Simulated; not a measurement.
**V₂O₃ under strain — coordination and ¹⁷O quadrupole coupling**

Cell: a structure deposited in the COD, relaxed with PBE at fixed cell and then changed (z compressed by 1 %, ions relaxed).

```
V O
1.0
     4.30481   -2.50135    0.00000
     4.30481    2.50135    0.00000
    -3.01759    0.00000    4.60336
V O
4 6
Direct
  0.16116 0.65785 0.97402
  0.34215 0.83884 0.52598
  0.83884 0.34215 0.02598
  0.65785 0.16116 0.47402
  0.92495 0.75201 0.24709
  0.24799 0.07505 0.25291
  0.07505 0.24799 0.75291
  0.75201 0.92495 0.74709
  0.42715 0.57285 0.75000
  0.57285 0.42715 0.25000
```

Sites (sets of like atoms) are named by element and the number of their first atom in this list.

Computed with an electronic-structure code: DFT, PBE, plane waves and PAW, scalar-relativistic, collinear spin, 420 eV cutoff, Γ-centred 9×9×8 k-points, Fermi–Dirac smearing 0.05 eV. Start moments as typed (μB): 2 on each V, none on the rest.

Q(¹⁷O) = -25.58 mb.

(1) Rank these O sites by |C_Q|, smallest first.
A. O5: 4 V at 1.96–2.08 Å
B. O9: 4 V at 1.99–2.05 Å

Answers

(1) A (2.27 MHz, η = 0.26), B (2.59 MHz, η = 0.03).

The run finds no gap above 0.1 eV (a metal, or nearly one), so the gradients can move by 10 % or more with the k-mesh. Semilocal functionals can leave a metal where correlation in the d or f shell opens a gap in the real compound, and that would change the values at and beside V. Measured V2O3 orders antiferromagnetically, but in this run all moments are parallel, as the start or the cell imposes: fields and spin densities carried over to other atoms belong to this order alone, and gaps, moments and gradients can differ too.

Cost: the run behind this (10 atoms in its input) took 65 s of wall time on 4 threads of Intel Xeon Platinum 8488C (Sapphire Rapids), with a peak memory of 2 GiB. Command: `dft run input.yaml --threads 4 --pin off --max-ram 8192MiB --backend cpu --events-out ev --progress --plain --runs-dir out`. The host was shared, so the time is rough. The program was a development build.
